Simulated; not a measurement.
# In started on a Zn site in wurtzite ZnO, 96 atoms, charge +1

All numbers come from an electronic-structure code (PAW, plane waves, no spin–orbit coupling) at the single k point (¼, ¼, ¼) without its symmetry partners. The atoms were relaxed with PBEsol in a fixed cell; other functionals are single points on those atoms unless said otherwise. The valence top and gap of the host come from its small cell on a dense mesh, with the band extrema sought between the mesh points, lined up by the mean potential, PBEsol gap 0.70 eV, HSE06 gap 2.53 eV. The charge correction uses an assumed dielectric constant of 8.3.

Relaxed structure:

```
CELL_PARAMETERS angstrom
9.68977 0.00000 0.00000
0.00000 11.18878 0.00000
0.00000 0.00000 10.42904
ATOMIC_POSITIONS crystal
Zn 0.16543 0.08186 0.24802
Zn 0.16605 0.08226 0.74914
Zn 0.00000 0.33229 0.24819
Zn 0.00004 0.33249 0.74973
Zn 0.50004 0.08213 0.24915
Zn 0.50007 0.08246 0.74948
Zn 0.32947 0.33058 0.24300
Zn 0.32956 0.33078 0.75550
Zn 0.16619 0.58347 0.24929
Zn 0.16642 0.58349 0.74968
Zn 0.00011 0.83268 0.24800
Zn 0.00013 0.83261 0.74892
Zn 0.83462 0.08188 0.24800
Zn 0.83410 0.08226 0.74916
Zn 0.67051 0.33061 0.24306
Zn 0.67053 0.33079 0.75551
Zn 0.50007 0.58741 0.24314
Zn 0.50012 0.58714 0.75546
Zn 0.33279 0.83445 0.24818
Zn 0.33333 0.83380 0.74921
Zn 0.83395 0.58351 0.24929
Zn 0.83383 0.58348 0.74969
Zn 0.66738 0.83446 0.24819
Zn 0.66694 0.83385 0.74921
Zn 0.99984 0.16540 0.49944
Zn 0.99989 0.16601 0.99857
Zn 0.33023 0.16024 0.50057
Zn 0.33303 0.16427 0.99919
Zn 0.16093 0.41712 0.50093
Zn 0.16508 0.41718 0.99928
Zn 0.99995 0.66609 0.49891
Zn 0.99993 0.66667 0.99923
Zn 0.66950 0.16017 0.50058
Zn 0.66673 0.16427 0.99917
Zn 0.49985 0.41637 0.00368
Zn 0.32885 0.67200 0.50056
Zn 0.33154 0.66748 0.99933
Zn 0.16475 0.91585 0.49898
Zn 0.16617 0.91613 0.99819
Zn 0.83875 0.41713 0.50092
Zn 0.83462 0.41719 0.99931
Zn 0.67098 0.67197 0.50059
Zn 0.66828 0.66748 0.99931
Zn 0.49991 0.91698 0.49904
Zn 0.49993 0.91601 0.99891
Zn 0.83510 0.91580 0.49896
Zn 0.83370 0.91614 0.99822
O 0.00006 0.16647 0.18778
O 0.00008 0.16651 0.68830
O 0.33314 0.16446 0.18852
O 0.33349 0.16690 0.68901
O 0.16557 0.41715 0.18859
O 0.16754 0.41619 0.68932
O 0.00011 0.66598 0.18854
O 0.00013 0.66585 0.68789
O 0.66695 0.16449 0.18850
O 0.66667 0.16689 0.68902
O 0.50004 0.41649 0.19617
O 0.50007 0.41637 0.69625
O 0.33188 0.66741 0.18868
O 0.33407 0.66595 0.68896
O 0.16614 0.91605 0.18738
O 0.16667 0.91609 0.68798
O 0.83449 0.41718 0.18861
O 0.83258 0.41619 0.68932
O 0.66831 0.66744 0.18866
O 0.66620 0.66598 0.68902
O 0.50010 0.91621 0.18821
O 0.50013 0.91639 0.68801
O 0.83408 0.91605 0.18739
O 0.83362 0.91609 0.68796
O 0.16478 0.08175 0.43739
O 0.16635 0.08290 0.93793
O 0.99983 0.33160 0.43768
O 0.99984 0.33289 0.93838
O 0.49984 0.08435 0.43883
O 0.49987 0.08271 0.93823
O 0.32545 0.32861 0.43609
O 0.33356 0.33297 0.94309
O 0.16766 0.58241 0.43913
O 0.16642 0.58310 0.93841
O 0.99993 0.83157 0.43746
O 0.99992 0.83265 0.93780
O 0.83493 0.08172 0.43737
O 0.83341 0.08290 0.93794
O 0.67429 0.32859 0.43611
O 0.66612 0.33298 0.94307
O 0.49994 0.59162 0.43627
O 0.49991 0.58276 0.94309
O 0.33293 0.83550 0.43764
O 0.33330 0.83319 0.93803
O 0.83220 0.58246 0.43914
O 0.83341 0.58310 0.93841
O 0.66689 0.83549 0.43766
O 0.66655 0.83320 0.93803
In 0.49990 0.41669 0.49719
```

Chemical potentials μ are those of reference phases of the elements at zero temperature by the same functional (the usual solids, diamond for C, grey Sn, and the molecules H2, N2, O2, F2, Cl2, Br2 and S8).

| functional | E(defect) − E(host) − Σ nμ + q·E_VBM (eV) | monopole (eV) | alignment (eV) | formation energy at E_F = VBM (eV) | moment (μB) | wall time, shared host |
| --- | --- | --- | --- | --- | --- | --- |
| PBEsol | -1.00 | 0.24 | 0.03 | -0.73 | 0 (no spin) | 7.9 s on NVIDIA GB300 (relaxation) |
| HSE06 | -1.86 | 0.24 | 0.05 | -1.57 | 0 (no spin) | 59 s on NVIDIA GB300 |

HSE06 one-electron levels near the gap (the ten most localised at most), from the host's valence top, not corrected for the charge's images:

```csv
level (eV),spin,filling,atoms sharing it,element of the atom with most weight
-0.29,both,2.00,70.0,spread
-0.27,both,2.00,71.0,spread
-0.09,both,2.00,66.7,spread
-0.02,both,2.00,68.1,spread
```

All elements are taken at their own reference at once; growth conditions shift these energies, within the limits that competing phases set.

One k point and a cell of this size can leave errors of several tenths of an eV in such numbers.

Indium on the zinc site behaves here as expected of a group 13 donor. It has one valence electron more than zinc, and in the positive state that electron is gone, leaving In³⁺ with an empty 5s shell. The oxygen neighbours relax outward, as the larger cation requires. The listed orbitals are spread over much of the cell and give no sign of a deep, indium-centred state in the gap.

The formation energy at the valence top is negative with both functionals, -0.73 eV in PBEsol and -1.57 eV in HSE06, so under the chosen reference conditions the donor would counteract hole doping. This cost rises as the Fermi level moves up. The lower HSE06 value probably reflects, at least in part, a deeper valence top, which favours giving up an electron. Even the HSE06 gap remains below the known one, probably because its share of exact exchange is too small for ZnO. Without the neutral state, the donor's ionisation energy remains undetermined.
